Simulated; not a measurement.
The calculation used an electronic-structure code, DFT PBE, scalar-relativistic, plane waves, PAW. All cells share a 420 eV cutoff and Γ-centred k meshes spaced about 0.3 Å⁻¹ or finer (0.25 for metals, 2π included). These runs have no spin polarisation.

Temperature and zero-point effects are left out.

Two forms of Ti2SeS were relaxed alike.

A. Space group P6_3/mmc (No. 194), hexagonal, a = 3.602 Å, c = 11.744 Å. Around Ti lie 3 S at 2.40 Å and 3 Se at 2.71 Å; Se is surrounded by 6 Ti at 2.71 Å; S has 6 Ti at 2.40 Å.

B. Space group Pmn2_1 (No. 31), orthorhombic, a = 3.385 Å, b = 6.394 Å, c = 6.058 Å. Ti on its first site has 3 S at 2.43–2.55 Å, 3 Se at 2.60–2.72 Å and 3 Ti at 2.97–3.09 Å; Ti on its second site is surrounded by 2 S at 2.47 Å, 3 Se at 2.54–2.65 Å, 1 S at 2.65 Å and 3 Ti at 2.97–3.09 Å; Se has 6 Ti at 2.54–2.72 Å; S is surrounded by 6 Ti at 2.43–2.65 Å.

Question: Which form is favoured at zero pressure, and by what margin per atom?

Answer: B is lower, by 49 meV/atom. A has space group P6_3/mmc (No. 194), 16.5 Å³/atom and no gap on its mesh; B has space group Pmn2_1 (No. 31), 16.4 Å³/atom and no gap. Both come from trial cells of a structure search, whose lowest cell (P-6m2, 16.0 Å³/atom) lies 45 meV/atom below the lower of the two.

Trial moments fell under 0.15 μB along the way in P6_3/mmc and Pmn2_1; another start might hold them. With atoms moved at random, A came back. B had no clear such test and can be a saddle point. Some candidate types were left out of the draw beforehand, so a known form may be missing.

Time and hardware: 5 of the runs behind this (PBE cell relaxation; inputs of 4 to 8 atoms) needed 91 s to 9 min of wall time each (median 3.5 min), on one thread of Intel Xeon at 2.5 GHz (Skylake/Cascade Lake). Launch command: `dft run input.yaml --threads 1 --pin off --max-ram 2560MiB --backend cpu --events-out ev --progress --plain --runs-dir out`. The hosts were shared, and the program was a development build.
